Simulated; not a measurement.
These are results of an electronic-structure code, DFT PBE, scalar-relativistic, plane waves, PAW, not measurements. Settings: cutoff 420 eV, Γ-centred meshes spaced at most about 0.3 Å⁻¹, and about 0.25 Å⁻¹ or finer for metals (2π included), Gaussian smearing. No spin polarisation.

Energies over the elements count from the elements' standard structures at the same level, with no fitted energy shifts.

These are static total energies at zero pressure. Only the structures computed here compete, so a lower one can exist. Kohn–Sham gaps at this level usually fall short of measured ones. The reference forms of S and Se are held partly by dispersion forces, which this level lacks.

A search for Zn2CdSeS2 gave 9 distinct relaxed structures. Coordination counts S or Se atoms around Cd and Zn (for each partner element, those within 1.25 times its shortest distance or 1.15 times the sum of covalent radii, where it is the nearest in units of that sum or under 1.3; a plus sign parts groups by distance over the sum of covalent radii). Cells relaxed within their symmetry can be saddle points.

Q: Which structure of Zn2CdSeS2 came out lowest?

A: The one with space group Cmc2_1 (No. 36), reached from: a cell proposed by chemical analogy. It has a = 12.145 Å, b = 6.954 Å, c = 6.536 Å, 23.0 Å³/atom, a gap of 1.38 eV on the mesh. Zn has 3 S at 2.36–2.37 Å and 1 Se at 2.49 Å; Cd has 2 S at 2.57 Å and 2 Se at 2.67 Å; Se is surrounded by 2 Zn at 2.49 Å and 2 Cd at 2.67 Å; S has 3 Zn at 2.36–2.37 Å and 1 Cd at 2.57 Å. Its energy over the elements is −0.734 eV/atom. It lies below the elements, which doesn't yet make it stable against other compounds or structures. An observed structure of this formula, if there is one, may be missing.

```cif
data_structure
_symmetry_space_group_name_H-M 'Cmc2_1'
_symmetry_Int_Tables_number 36
_cell_length_a 12.1446
_cell_length_b 6.9537
_cell_length_c 6.5365
_cell_angle_alpha 90.000
_cell_angle_beta 90.000
_cell_angle_gamma 90.000
_cell_volume 552.00
loop_
_atom_site_label
_atom_site_type_symbol
_atom_site_symmetry_multiplicity
_atom_site_Wyckoff_symbol
_atom_site_fract_x
_atom_site_fract_y
_atom_site_fract_z
_atom_site_occupancy
Zn1 Zn 8 b 0.82416 0.65797 0.50476 1
Cd1 Cd 4 a 0.00000 0.18292 0.48620 1
Se1 Se 4 a 0.00000 0.80885 0.39465 1
S1 S 8 b 0.67934 0.84404 0.36731 1
```

Q: How much higher is the P4/mmm structure with 21.8 Å³/atom and coordination Zn 2+4, Cd 2 (reached from: BaTi2As2O type (P4/mmm))?

A: 0.74 eV/atom. It has no gap on its mesh.

Q: How much higher is the P3m1 structure with 23.1 Å³/atom and coordination Zn 4, Cd 4 (reached from: a cell proposed by chemical analogy)?

A: 42 meV/atom. Its gap on the mesh is 0.66 eV.

Some types were kept out of the candidates beforehand, so the set may lack a known form.
